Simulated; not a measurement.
**SCF questions for LaAl$_{2}$Ge$_{2}$**

LaAl$_{2}$Ge$_{2}$ is taken as a randomly packed, unrelaxed cell, 5 atoms in the cell.

```
Ge Al La
1.0
     6.18393    0.09098   -0.96176
     0.15814    5.44675   -0.04962
    -0.37297   -0.25602    3.83387
Ge Al La
2 2 1
Direct
  0.16684 0.75261 0.42367
  0.82712 0.45183 0.32713
  0.20494 0.09193 0.97671
  0.40082 0.52261 0.99275
  0.68764 0.94878 0.79062
```

Site labels below count the atoms in this order, from 1.

Method: DFT, PBE, PAW, plane waves, scalar-relativistic.

| Setting | Value |
| --- | --- |
| Plane-wave cutoff | 420 eV |
| k-point mesh | 4×5×7 (Γ-centred) |
| Occupations | Fermi–Dirac smearing, 0.05 eV |
| Valence electrons | 45 |
| Spin | off |

The starting density is a sum of atomic densities corrected by a trained network, so it is already close to self-consistency.

Default run: converged in 8 iterations, with no gap on the k-mesh. The search for lower states is off, and runs that name a mixer don't switch to direct minimisation.

(1) Outcome with 1 band beyond the filled ones (limit 50 iterations)?

(2) What happens with linear mixing, β 0.1, no preconditioner (limit 50 iterations)?

(3) Change to Broyden, β 0.1, history 8, no preconditioner (limit 50 iterations). Does it converge, and to what?

(4) Outcome with Anderson, β 0.02, history 4, no preconditioner (limit 50 iterations)?

(5) Rank these settings by the iterations they needed, fewest first.
A. Broyden, β 0.1, history 2, no preconditioner
B. Broyden, β 0.1, history 8, no preconditioner
C. 1 band beyond the filled ones
D. Broyden, β 1.0, history 4, no preconditioner
E. direct minimisation

## Answers

(1) Converged in 8 iterations: the same free energy.

(2) Not converged after 50 iterations. The residual is still falling at the end, but too slowly: by 5.0 decades in 50 iterations (from 1.3e-02 to 1.3e-07 eV); the run has run out of iterations.

(3) Converged in 11 iterations: the same free energy.

(4) Converged in 24 iterations: the same free energy.

(5) E (7), C (8), B (11), D (13), A (14).

Cost: 8 timed runs behind this (inputs of 5 atoms; 1 unconverged or failed) lasted 30 to 93 s of wall time each (median 44 s), on 2 threads of Intel Xeon at 2.5 GHz (Skylake/Cascade Lake). Launch command: `dft run input.yaml --threads 2 --pin off --max-ram 5120MiB --backend cpu --events-out ev --progress --plain --runs-dir out`. The hosts were shared, so the times are rough. The program was a development build.
